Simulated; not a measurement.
# An added Cl started as a split pair with a Cl atom in rocksalt NaCl, 65 atoms, charge +1

All numbers come from an electronic-structure code (PAW, plane waves, no spin–orbit coupling) at the single k point (¼, ¼, ¼) without its symmetry partners. The atoms were relaxed with PBEsol in a fixed cell; other functionals are single points on those atoms unless said otherwise. The valence top and gap of the host come from its small cell on a dense mesh, with the band extrema sought between the mesh points, lined up by the mean potential, PBEsol gap 5.01 eV, HSE06 gap 6.57 eV. The charge correction uses an assumed dielectric constant of 5.9.

Cell: a = 11.200 Å, b = 11.200 Å, c = 11.200 Å, α = 90.00°, β = 90.00°, γ = 90.00°.

Nearest atoms after relaxation, from the placed atom (for vacancies from the middle of the vacant sites): Cl at 2.14 Å, Na at 2.57 Å, Na at 2.57 Å, Cl at 2.66 Å, Na at 3.12 Å, Na at 3.13 Å, Cl at 3.54 Å, Cl at 3.55 Å.

Chemical potentials μ are those of reference phases of the elements at zero temperature by the same functional (the usual solids, diamond for C, grey Sn, and the molecules H2, N2, O2, F2, Cl2, Br2 and S8).

| functional | E(defect) − E(host) − Σ nμ + q·E_VBM (eV) | monopole (eV) | alignment (eV) | formation energy at E_F = VBM (eV) | moment (μB) | wall time, shared host |
| --- | --- | --- | --- | --- | --- | --- |
| PBEsol | -0.01 | 0.31 | 0.05 | 0.35 | 0 (no spin) | 4.6 s on NVIDIA GB200 (relaxation) |
| HSE06 | -0.15 | 0.31 | 0.06 | 0.22 | 0 (no spin) | 16 s on NVIDIA GB200 |

**Question.** How does the monopole term follow by hand for this cubic cell?

**Answer.** q²·α·e²/(4πε₀)/(2εL) with the Madelung constant α = 2.837 and e²/4πε₀ = 14.40 eV·Å: 1 × 2.837 × 14.40 / (2 × 5.9 × 11.200) = 0.31 eV.

HSE06 one-electron levels near the gap (the ten most localised at most), from the host's valence top, not corrected for the charge's images:

| level (eV) | spin | filling | atoms sharing it | element of the atom with most weight |
| --- | --- | --- | --- | --- |
| -0.11 | both | 2.00 | 25.4 | spread |
| -0.10 | both | 2.00 | 24.4 | spread |
| -0.09 | both | 2.00 | 20.4 | spread |
| -0.08 | both | 2.00 | 22.2 | spread |
| -0.07 | both | 2.00 | 20.2 | spread |
| -0.07 | both | 2.00 | 22.7 | spread |
| -0.03 | both | 2.00 | 22.3 | spread |
| -0.02 | both | 2.00 | 26.0 | spread |
| 0.00 | both | 2.00 | 24.5 | spread |
| 3.57 | both | 0.00 | 3.3 | Cl |

All elements are taken at their own reference at once; growth conditions shift these energies, within the limits that competing phases set.

One k point and a cell of this size can leave errors of several tenths of an eV in such numbers.
